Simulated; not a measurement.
SnS: electron density at the nuclei under pressure

```
Sn S
1.0
     0.00000    3.26134    3.26134
     3.26134    0.00000    3.26134
     3.26134    3.26134    0.00000
Sn S
1 1
Direct
  0.00000 0.00000 0.00000
  0.25000 0.25000 0.25000
```

Atom numbers follow the list: Sn1, S2.

Conventional cell: a = 6.523 Å, b = 6.523 Å, c = 6.523 Å, α = 90.00°, β = 90.00°, γ = 90.00°. Around Sn (atom 1) lie 4 S at 2.82 Å. Around S (atom 2) lie 4 Sn at 2.82 Å.

The structure comes from a relaxation in the same program, started in the zincblende type, and has space group F-43m. Whether it is a known phase or the ground state wasn't checked.

Spin–orbit coupling is left out, though it moves levels of the heavy atoms by tenths of an eV or more.

The calculation used DFT, PBE, all-electron PAW with datasets made for the crystal, scalar-relativistic.

Settings: a Γ-centred 10×10×10 k mesh, Fermi–Dirac smearing of 0.08 eV, cutoff 240 eV (chosen by the program for this cell), no spin polarisation.

The contact density is the mean electron density over the nuclear volume; its changes set Mössbauer isomer shifts. Changes below are taken from the unscaled cell, where it is 1.23641e+06 e/Å³ at Sn1, 19790.8 e/Å³ at S2.

The datasets are made afresh for each cell, so very small changes are uncertain.

(1) Tabulate the changes with volume.

Results:

(1) 
```csv
V/V(cell),P (GPa),Δρ(0) Sn1 (e/Å³),Δρ(0) S2 (e/Å³)
0.9405,2.4,-1.41,0.36
1.0000,0.0,0.00,0.00
1.0600,-1.8,0.48,-0.22
```

Time and hardware: 3 timed runs behind this (inputs of 2 atoms) needed 8.2 to 16 s of wall time each, on one thread (processor not recorded). The program was a development build.
